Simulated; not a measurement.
# What a trial cell of CuRu relaxes into

The calculation used an electronic-structure code, DFT PBE, scalar-relativistic, plane waves, PAW. Cutoff 420 eV, Γ-centred k mesh, Gaussian smearing, no spin polarisation in the final step.

CuRu was placed on the FeB structure type (Pnma, No. 62), with Cu in place of Fe, Ru in place of B, at a guessed volume.

```xyz
8
Lattice="6.4840 0.0000 0.0000 0.0000 3.4762 0.0000 0.0000 0.0000 4.7825" Properties=species:S:1:pos:R:3 pbc="T T T"
Cu    1.1671    0.8691    0.5978
Cu    5.3169    2.6072    4.1847
Cu    2.0749    2.6072    2.9891
Cu    4.4091    0.8691    1.7934
Ru    0.2334    0.8691    2.9173
Ru    6.2506    2.6072    1.8652
Ru    3.0086    2.6072    0.5261
Ru    3.4754    0.8691    4.2564
```

Cell and atoms relax at zero pressure; the relaxation can't lower the symmetry of the start. After a coarse first stage the cell is made exact in the group found at 0.06 Å.

Formation energies are uncorrected and refer to the elements' standard structures at the same level.

Problem. Which crystal results?

Solution. It keeps Pnma (No. 62), but not the shape of the type it started on. Conventional cell: a = 4.509 Å, b = 4.362 Å, c = 5.281 Å. Cu has 4 Cu at 2.59–2.68 Å and 8 Ru at 2.61–2.67 Å; around Ru lie 4 Ru at 2.59–2.66 Å and 8 Cu at 2.61–2.67 Å.

```cif
data_structure
_symmetry_space_group_name_H-M 'Pnma'
_symmetry_Int_Tables_number 62
_cell_length_a 4.5090
_cell_length_b 4.3622
_cell_length_c 5.2810
_cell_angle_alpha 90.000
_cell_angle_beta 90.000
_cell_angle_gamma 90.000
_cell_volume 103.87
loop_
_atom_site_label
_atom_site_type_symbol
_atom_site_symmetry_multiplicity
_atom_site_Wyckoff_symbol
_atom_site_fract_x
_atom_site_fract_y
_atom_site_fract_z
_atom_site_occupancy
Cu1 Cu 4 c 0.08386 0.25000 0.12966 1
Ru1 Ru 4 c 0.07556 0.25000 0.62984 1
```

Problem. What are its volume, energy, density and gap?

Solution. The volume per atom is 12.98 Å³ and the density is 10.53 g/cm³. The energy over the elements is 0.25 eV/atom and the gap on the 8×10×8 mesh is 0 eV (a metal).

The final run used a 8×10×8 mesh on its 8-atom cell and 0.10 eV smearing. For metals, differences of a few meV/atom aren't resolved. A structure relaxed within its symmetry needn't be a true minimum.

Time and hardware: 6 timed runs behind this took 5.1 s to 5.4 min of wall time each (median 1.8 min), on 1 to 4 threads (processor not recorded). Among them: PBE single point, 16 s on one thread; PBE cell relaxation (3 runs), 3.4 to 5.4 min each on one thread. This isn't a like-for-like benchmark. The program was a development build.
